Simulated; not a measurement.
Free-standing sheet of SiSO (a trial structure of the 1T type), cell area 7.754 Å²:

```
Si O S
1.0
     2.99220    0.00000    0.00000
    -1.49610    2.59132    0.00000
     0.00000    0.00000   32.00000
Si O S
1 1 1
Direct
  0.00000 0.00000 0.50521
  0.33333 0.66667 0.53255
  0.66667 0.33333 0.46225
```

Computed with DFT PBE+D3(BJ), scalar-relativistic, plane waves, PAW. Settings: cutoff 420 eV, Γ-centred mesh 12×12×1 on the computed 3-atom cell, Gaussian smearing of 0.02 eV; no spin polarisation. No periodic images along c.

In an external field along +c, atoms held, its energy changes by 0.981 meV a cell at +0.2 V/Å and by -7.379 meV at −0.2 V/Å.

Q: What dipole and polarisability along c does the sheet have?

A: ΔE = −pF − αF²/2. The odd part gives p = −[ΔE(+F) − ΔE(−F)]/(2F) = -0.0209 e·Å a cell (-0.100 D; the two faces differ). The even part gives α = −[ΔE(+F) + ΔE(−F)]/F² = 0.1600 e·Å²/V.

Q: What thickness does that polarisability stand for?

A: α/(ε0·A) = 0.1600 × 180.95/7.754 = 3.73 Å. For a slab of thickness t and dielectric constant ε this equals t(1 − 1/ε), so it is the thickness over which the sheet would screen the field wholly.

Q: Predict the energy change at +0.35 V/Å.

A: −p·0.35 − α·0.35²/2 = -2.48 meV; the calculation gives -2.49 meV, so the response is still linear.

Time and hardware: 4 timed runs behind this (PBE+D3(BJ) single point; inputs of 3 atoms) took 14 to 33 s of wall time each, on one thread (processor not recorded). The program was a development build.
